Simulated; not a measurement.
# LaBi (rocksalt): zero-pressure volume and bulk modulus with revPBE + D4

The task here is to estimate one member of a computed series from the others.

Program: an electronic-structure code. Level of theory: DFT revPBE + D4, scalar-relativistic, plane waves, PAW. These are calculated values, not measurements.

1 further run of the same task is left out (it didn't finish).

### Starting point

It takes space group Fm-3m (No. 225, cubic). Conventional cell: a = 6.565 Å, b = 6.565 Å, c = 6.565 Å, α = 90.00°, β = 90.00°, γ = 90.00°. La (site symmetry m-3m) is surrounded by 6 Bi at 3.28 Å. Bi (site symmetry m-3m) has 6 La at 3.28 Å as nearest neighbours.

Coordinates:

```
La Bi
1.0
     0.00000    3.28250    3.28250
     3.28250    0.00000    3.28250
     3.28250    3.28250    0.00000
La Bi
1 1
Direct
  0.50000 0.50000 0.50000
  0.00000 0.00000 0.00000
```

An earlier run on this cell at PBE gave 2.24 GPa at 35.368 Å³/atom (8×8×8 mesh), metallic.

The first run:

input.yaml reads:

```yaml
crystal:
  lattice:
    - [0.0, 3.2824999531, 3.2824999531]
    - [3.2824999531, 0.0, 3.2824999531]
    - [3.2824999531, 3.2824999531, 0.0]
  atoms:
    - { symbol: La, position: [0.5, 0.5, 0.5] }
    - { symbol: Bi, position: [0.0, 0.0, 0.0] }
basis:
  ecutwfc: 420
  ecutrho_ratio: 4
kpoints:
  mp_grid: { grid: [8, 8, 8] }
hamiltonian:
  xc: revpbe
  dispersion: d4
scf:
  occupations: { method: gaussian, width: 0.05 }
output:
  forces: true
  stress: true
  eigenvalues: true
```

On the command line:

```sh
> dft run input.yaml --threads 4 --pin off --max-ram 6144MiB --backend cpu --events-out ev --progress --plain --runs-dir out
```

Among the steps run: At the given cell; Stepping to 35.561 Å³/atom; Stepping to 35.940 Å³/atom; Volume × 0.98 of the new zero; Volume × 1.02 of the new zero; Volume × 0.96 of the new zero; Volume × 1.04 of the new zero.

One of the session's tables, all rows but one given; the rest of the session is left out.

It belongs to the step «Energy and pressure against volume». 

```
volume (Å³/atom)  energy (meV/atom)  pressure (GPa)
          34.503               9.45            2.20
          35.221               2.27            1.04
          35.940               0.00            0.00
          36.659                  ?               ?
          37.378               8.17           -1.78
```

Q: Estimate the row for volume (Å³/atom) = 36.659 from the others.

Worked estimate for «energy (meV/atom)». A straight line through the neighbours (35.940, 0.00) and (37.378, 8.17) gives 0.00 + (8.17 − 0.00) × (36.659 − 35.940) / (37.378 − 35.940) = 4.08; a parabola fitted to 3 rows on both sides gives 1.97.

The run gave: energy (meV/atom): 2.10; pressure (GPa): -0.93. In «energy (meV/atom)» the line misses by +1.98 and the parabola by -0.13.

Cost: 8 of the runs behind this (inputs of 2 atoms) needed 0.67 to 0.82 s of wall time each (median 0.77 s), on 4 threads of Arm Neoverse V2. Of these: PBE single point, 0.67 s. The hosts were shared, so the times are rough. The program was a development build.
